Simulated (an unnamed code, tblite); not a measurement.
# SnO with GFN2-xTB from a Python script

These are simulated results from tblite 0.8.0, not measurements. The cell was built from a prototype and was relaxed with r2SCAN in plane waves (unnamed code). It may be hypothetical. It is a single sheet, repeated along a and b, with vacuum along c. All runs are without spin polarisation.

The sheet's in-plane cell has a = 3.787 Å, b = 3.759 Å (γ = 90.0°), and its outermost atoms lie 2.34 Å apart along the normal. Sn is surrounded by 4 O at 2.22 Å; O is surrounded by 4 Sn at 2.22 Å.

tblite solves periodic systems at the zone centre alone, so the script builds a cluster of 3×3×1 conventional cells (36 atoms), which folds in a coarse mesh of k points.

The script, run.py:

```python
import json
from ase import Atoms
from ase.build import make_supercell
from ase.units import Bohr, GPa, Hartree
from tblite.interface import Calculator

atoms = Atoms(['Sn', 'O', 'Sn', 'O'],
              cell=[[3.78694729, 0.0, 0.0], [0.0, 3.7589999, 0.0], [0.0, 0.0, 27.7045216]],
              scaled_positions=[[0.299992702, 0.0, 0.38517674], [0.300007298, 0.5, 0.34265277], [0.799992702, 0.5, 0.30063189], [-0.199992702, 0.0, 0.34315586]],
              pbc=True)
cluster = make_supercell(atoms, [[3, 0, 0], [0, 3, 0], [0, 0, 1]])
calc = Calculator('GFN2-xTB', cluster.numbers, cluster.positions / Bohr, lattice=cluster.cell[:] / Bohr, periodic=cluster.pbc)
calc.set('temperature', 0.02 / Hartree)
calc.set('max-iter', 150)
res = calc.singlepoint()
levels = res.get('orbital-energies') * Hartree
nv = round(res.get('orbital-occupations').sum() / 2)
cells = len(cluster) // len(atoms)
out = {'energy_per_cell': res.get('energy') * Hartree / cells, 'homo': levels[nv - 1], 'lumo': levels[nv],
       'stress': (-res.get('virial') * Hartree / cluster.get_volume() / GPa).tolist(), 'charges': res.get('charges')[:len(atoms)].tolist(), 'electrons': 2 * nv / cells}
json.dump(out, open('results.json', 'w'))
for key, value in out.items():
    print(key, value)
```

Command: `python run.py`.

Output:

```
------------------------------------------------------------
  cycle        total energy    energy error   density error
------------------------------------------------------------
      1     -108.0912386509  -1.0810614E+02   5.8523308E-01
      2     -112.0328504510  -3.9416118E+00   7.3714487E-01
      3     -112.3915794139  -3.5872896E-01   6.4384351E-01
      4     -111.5717277684   8.1985165E-01   3.6531308E-01
      5     -112.6274678782  -1.0557401E+00   2.4860618E-02
      6     -112.6315778776  -4.1099994E-03   2.5982039E-02
      7     -112.6316190682  -4.1190623E-05   1.6018416E-02
      8     -112.6310822820   5.3678617E-04   1.6091726E-02
      9     -112.6315784394  -4.9615734E-04   4.2210159E-03
     10     -112.6316559623  -7.7522966E-05   2.2803542E-03
     11     -112.6316676047  -1.1642404E-05   2.1351431E-03
     12     -112.6316579864   9.6183343E-06   2.2994370E-03
     13     -112.6316231954   3.4791040E-05   3.7265872E-03
     14     -112.6316440058  -2.0810455E-05   3.3685501E-03
     15     -112.6317043405  -6.0334666E-05   6.2772739E-04
     16     -112.6317059636  -1.6230875E-06   4.1847833E-04
     17     -112.6317066479  -6.8431743E-07   3.0232483E-04
     18     -112.6317069565  -3.0861516E-07   1.9514241E-04
     19     -112.6317071542  -1.9772465E-07   1.7416648E-05
------------------------------------------------------------

energy_per_cell -340.54054021743764
homo -10.74328941484583
lumo -7.326927513656887
stress [[2.0626732904193807, 4.1046741993323e-08, -7.332229107254183e-08], [4.1046741990106186e-08, 1.99831674047901, -7.593180056322548e-08], [-7.332229107323916e-08, -7.593180059120534e-08, 0.6936380165681336]]
charges [0.5019810742520431, -0.5019778153341188, 0.5019814070867492, -0.5019775156798818]
electrons 20.0
```

The cycle table is in hartree for the whole cluster, and the lines after it are in eV (the energy for one cell). The printed stress is in GPa and positive in compression, and the pressure is its mean diagonal, here averaged over the vacuum too.

GFN2-xTB gives a gap of 3.42 eV. On the same cell, plane-wave PBE (unnamed code, 8×8×1 k points and the special points) gives a gap of 3.08 eV and r2SCAN a gap of 3.44 eV; on shared hosts these took about 31 and 71 core-seconds on the 4-atom cell. Spin-orbit coupling, left out in all these runs, can cut or reorder the gap by tenths of an eV, up to about 1 eV with Pb or Bi. xTB was fitted to molecules, so gaps, charges and pressures of solids can be far off, and the gap also depends on the size of the cluster.

xTB was fitted mostly to molecules, and a small cluster samples few k points, so gaps, pressures and kinks along a curve can be far from a solid's.

Spin-orbit coupling is left out, which matters wherever the heavy atoms make up the band edges.
